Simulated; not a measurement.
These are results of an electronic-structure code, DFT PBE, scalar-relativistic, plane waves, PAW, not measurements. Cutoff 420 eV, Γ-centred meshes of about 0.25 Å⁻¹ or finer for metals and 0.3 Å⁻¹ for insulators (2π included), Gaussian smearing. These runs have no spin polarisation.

These are static total energies at zero pressure.

Two relaxed structures of Ti₃SiPd₂:

A. Space group P-3m1 (No. 164), trigonal, a = 4.472 Å, c = 5.408 Å. Ti on a site of symmetry 3m has 4 Pd at 2.59–2.60 Å, 1 Pd at 2.80 Å, 3 Si at 2.84 Å, 3 Ti at 2.99 Å and 3 Ti at 3.51 Å; around Ti on a site of symmetry -3m lie 2 Si at 2.70 Å, 6 Pd at 2.89 Å and 6 Ti at 2.99 Å; Si is surrounded by 8 Ti at 2.70–2.84 Å and 6 Pd at 2.94 Å; Pd has 4 Ti at 2.59–2.60 Å, 4 Ti at 2.80–2.89 Å and 3 Si at 2.94 Å.

B. Space group P4mm (No. 99), tetragonal, a = 2.879 Å, c = 11.167 Å. Ti on its first site is surrounded by 4 Pd at 2.76 Å and 8 Ti at 2.81–2.88 Å; Ti on its second site is surrounded by 4 Si at 2.66 Å, 4 Pd at 2.83 Å, 4 Ti at 2.88 Å and 1 Pd at 3.24 Å; around Ti on its third site lie 8 Ti at 2.81–2.88 Å and 4 Pd at 2.96 Å; Si is surrounded by 4 Pd at 2.54 Å, 4 Ti at 2.66 Å and 4 Si at 2.88 Å; Pd on its first site has 4 Si at 2.54 Å, 4 Pd at 2.88 Å, 4 Ti at 2.96 Å and 1 Ti at 3.24 Å; 1 more site not described.

Question: Which form is favoured at zero pressure, and by what margin per atom?

Answer: A is lower, by 15 meV/atom. A has space group P-3m1 (No. 164), 15.6 Å³/atom and no gap on its mesh; B has space group P4mm (No. 99), 15.4 Å³/atom and no gap. Counting Pd or Ti atoms around Si (for each partner element, those within 1.25 times its shortest distance or 1.15 times the sum of covalent radii, where it is the nearest in units of that sum or under 1.3), A has Si 14 and B has Si 8. Both come from trial cells of a structure search, whose lowest cell (P4/mmm, 15.2 Å³/atom) lies 36 meV/atom below the lower of the two.

The k mesh leaves some 4 meV/atom of noise in the energy of each metallic cell. A magnetic state wasn't ruled out in cells without spin, among them P-3m1. Trial moments fell under 0.15 μB along the way in P-3m1 and P4mm; another start might hold them. With atoms moved at random, A came back. B had no clear such test and can be a saddle point. Some structure types and database cells were kept out of the candidates from the start, so a known form may be missing.

Wall-clock times with 6 atoms in the input, where recorded: PBE single point (2 runs), 16 to 18 s each; PBE cell relaxation (3 runs), 46 to 56 s each. They ran on one thread of Intel Xeon 6975P-C (Granite Rapids). Launch command: `dft run input.yaml --threads 1 --pin off --max-ram 2560MiB --backend cpu --events-out ev --progress --plain --runs-dir out`. The times give a sense of scale, and aren't a controlled comparison. The hosts were shared, so the times are rough. The program was a development build.
